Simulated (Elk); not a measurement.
## A metal with nuclear charge 31.42 (Ga–Ge)

The nuclei carry fractional charges, and the cell as many electrons: an alchemical model of alloying.

Elk 11.2.3 (with local patches), all-electron APW+lo, PBE, scalar-relativistic bands, R·Kmax = 7.5, lmax = 8, energies extrapolated to zero smearing, Fermi–Dirac smearing of 0.054 eV, spheres of 2.60 bohr, meshes bcc 16×16×16, fcc 16×16×16, hcp 15×15×8; all structures at 19.00 Å³/atom, hcp at c/a = 1.62. For eight real non-magnetic metals such differences agreed with a second LAPW code within 2 meV/atom on the same meshes, but the meshes themselves leave up to 10 meV/atom. N(EF) comes from the interpolated density of states. The volume was set, not relaxed.

| structure | E − E(bcc, no spin) (meV/atom) | N(EF), interpolated DOS (states/eV/atom) |
| --- | --- | --- |
| bcc | 0.0 | ? |
| fcc | -12.6 | ? |
| hcp | -3.3 | 0.47 |

Question: Give the missing entry: row "fcc", column "N(EF), interpolated DOS (states/eV/atom)".

Answer: 0.44.

Question: Fill in "N(EF), interpolated DOS (states/eV/atom)" for the row "bcc".

Answer: 0.45.

Run times: 3 timed runs behind this took 11 to 24 s of wall time each, on one thread of Arm Neoverse V2. Launch command: `OMP_NUM_THREADS=1 elk`. The hosts were shared with other jobs.
